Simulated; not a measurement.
The calculation used an electronic-structure code, DFT PBE, scalar-relativistic, plane waves, PAW. All cells share a 420 eV cutoff and Γ-centred k meshes spaced at most about 0.3 Å⁻¹ (2π included). No spin polarisation.

Each guess is relaxed in cell and atoms at zero pressure, on a coarse mesh first where it starts far from rest and then on a converged one. The steps can't lower the symmetry of the start, but it can rise. Energies are static (0 K, no zero-point motion).

Two unrelaxed guesses for CaO:

A.

```yaml
crystal:
  lattice:
    - [3.25285, 0.00000, 0.00000]
    - [0.00000, 3.25285, 0.00000]
    - [0.00000, 0.00000, 3.25285]
  atoms:
    - { symbol: Ca, position: [0.50000, 0.50000, 0.50000] }
    - { symbol: O, position: [0.00000, 0.00000, 0.00000] }
```

B.

```yaml
crystal:
  lattice:
    - [3.24566, 0.00000, 0.00000]
    - [0.00000, 3.24566, 0.00000]
    - [0.00000, 0.00000, 3.24566]
  atoms:
    - { symbol: Ca, position: [0.00000, 0.00000, 0.00000] }
    - { symbol: O, position: [0.50000, 0.50000, 0.50000] }
```

Question: Which guess leads to the lower structure, and by how much?

Answer: Both fall into one structure. A: Pm-3m at 17.2 Å³/atom → Pm-3m (caesium chloride type) at 12.6 Å³/atom; B: Pm-3m at 17.1 Å³/atom → Pm-3m (caesium chloride type) at 12.6 Å³/atom. Conventional cell: a = 2.934 Å. Ca has 8 O at 2.54 Å and 6 Ca at 2.93 Å; around O lie 8 Ca at 2.54 Å and 6 O at 2.93 Å.

```xyz
2
Lattice="2.9339 0.0000 0.0000 0.0000 2.9339 0.0000 0.0000 0.0000 2.9339" Properties=species:S:1:pos:R:3 pbc="T T T"
Ca    1.4670    1.4670    1.4670
O     0.0000    0.0000    0.0000
```

Ends held by symmetry can be saddle points. This end isn't the lowest form computed: that has the rock salt type, space group Fm-3m (No. 225), is reached from a measured cell (COD) and lies 0.49 eV/atom below it. Some structure types and database cells were kept out of the candidates from the start, so a known form may be missing.
